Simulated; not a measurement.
# Two states of EuSe

```
CELL_PARAMETERS angstrom
3.05366 3.05366 0.00000
-3.05366 3.05366 0.00000
0.00000 0.00000 6.10733
ATOMIC_POSITIONS crystal
Eu 0.00000 0.00000 0.00000
Eu 0.50000 0.50000 0.50000
Se 0.00000 0.00000 0.50000
Se 0.50000 0.50000 0.00000
```

Level: PBE, with U_eff = 4.29 eV on Eu f (all-electron-ortho-atomic projectors); 420 eV; 6×6×4 Γ-centred mesh; gaussian occupations (width 0.0452 eV); the program, fixed geometry.

State A: Eu1 up, Eu2 down (collinear spin). State B: Eu1 up, Eu2 up (collinear spin).

Compare the two self-consistent states.

State B is lower by 4.0 meV an atom at zero smearing.

| state | free energy (meV/atom) | largest moment in a small sphere (μB) | net moment (μB/cell) | gap on mesh (eV) | pressure (GPa) | largest force (eV/Å) |
| --- | --- | --- | --- | --- | --- | --- |
| A | 4.0 | 6.86 | 0.00 | 0.65 | 2.5 | 0.00 |
| B | 0.0 | 6.87 | 14.00 | 0.20 | 2.4 | 0.00 |

Origin: a known structure type with other elements, at an estimated volume, so it need not be a known compound.

Run times: of two timed runs behind this (inputs of 4 atoms), the shorter took 31 s of wall time and the longer 41 s, on one thread of Intel Xeon 6975P-C (Granite Rapids). The hosts were shared with other jobs. The program was a development build.
